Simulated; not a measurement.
Level of theory: DFT PBE, scalar-relativistic, plane waves, PAW. All cells share a 420 eV cutoff and Γ-centred k meshes spaced at most about 0.3 Å⁻¹ (about 0.25 or finer for metals, 2π included). Spin is collinear in cells that carry moments; the others ran without spin or lost their moments.

Temperature and zero-point effects are left out.

Question: Which of these relaxed structures of NbIn2S3 is the lowest in energy?
A.
(no moments)
```
Nb In S
1.0
     3.51095    0.00000    0.00000
    -1.75547    3.04057    0.00000
     0.00000    0.00000   13.42634
Nb In S
1 2 3
Direct
  0.00000 0.00000 0.00000
  0.33333 0.66667 0.35996
  0.66667 0.33333 0.64004
  0.33333 0.66667 0.88911
  0.66667 0.33333 0.11089
  0.00000 0.00000 0.50000
```

B.
(no moments)
```
Nb In S
1.0
     3.37056    0.00000    0.00000
     0.00000    3.37056    0.00000
     0.00000    0.00000   10.93414
Nb In S
1 2 3
Cartesian
  0.0000 0.0000 6.1718
  1.6853 1.6853 8.1710
  0.0000 0.0000 2.6787
  1.6853 0.0000 10.8038
  0.0000 1.6853 10.8038
  1.6853 1.6853 5.1074
```

C.
(parallel moments up to 1.4 μB)
```
In Nb S
1.0
     5.19479    0.00000    0.00000
    -2.59740    4.49882    0.00000
     0.00000    0.00000    6.11451
In Nb S
2 1 3
Direct
  0.66667 0.33333 0.54814
  0.33333 0.66667 0.54814
  0.00000 0.00000 0.93997
  0.00000 0.50000 0.04458
  0.50000 0.00000 0.04458
  0.50000 0.50000 0.04458
```

D.
(no moments)
```
Nb In S
1.0
     3.53100    0.00000    0.00000
     0.00000    3.53100    0.00000
     0.00000    0.00000   10.28492
Nb In S
1 2 3
Cartesian
  1.7655 1.7655 0.0000
  1.7655 0.0000 7.5086
  0.0000 1.7655 2.7763
  1.7655 0.0000 3.7016
  0.0000 1.7655 6.5833
  0.0000 0.0000 0.0000
```

Answer: A. The next of these, D, lies 0.40 eV/atom higher. Forms: A P-3m1; D P-4m2; B P4mm; C P6mm. Counting S atoms around In and Nb (those within 1.25 times the shortest such distance or 1.15 times the sum of covalent radii; a plus sign parts nearer from farther groups; the shortest distance is added where it exceeds 1.18 times the sum of covalent radii; a slash parts the counts of unlike sites): A has Nb 6, In 3; D has Nb 4, In 4+2; B has Nb 4, In 5 from 3.1 Å/8 from 3.3 Å; C has Nb 6, In 6 from 3.4 Å. B holds S–S nets (shortest 2.38 Å) (bonds between like non-metal atoms; other contacts aren't counted). All come from invented guesses.

No dispersion correction is applied, so the spacing and binding between layers, chains or molecules are poorly described (P-3m1, P-4m2), and this can change margins and order among such cells. In P-3m1, P-4m2, P4mm an odd number of electrons in the primitive cell allows no gap without spin; a larger cell or a magnetic state could open one. A magnetic state wasn't ruled out in cells without spin, among them P-3m1, P-4m2, P4mm. The magnetic state reached may not be the lowest. Cells relaxed within their symmetry can be saddle points. Some structure types and database cells were kept out of the candidates from the start, so a known form may be missing.
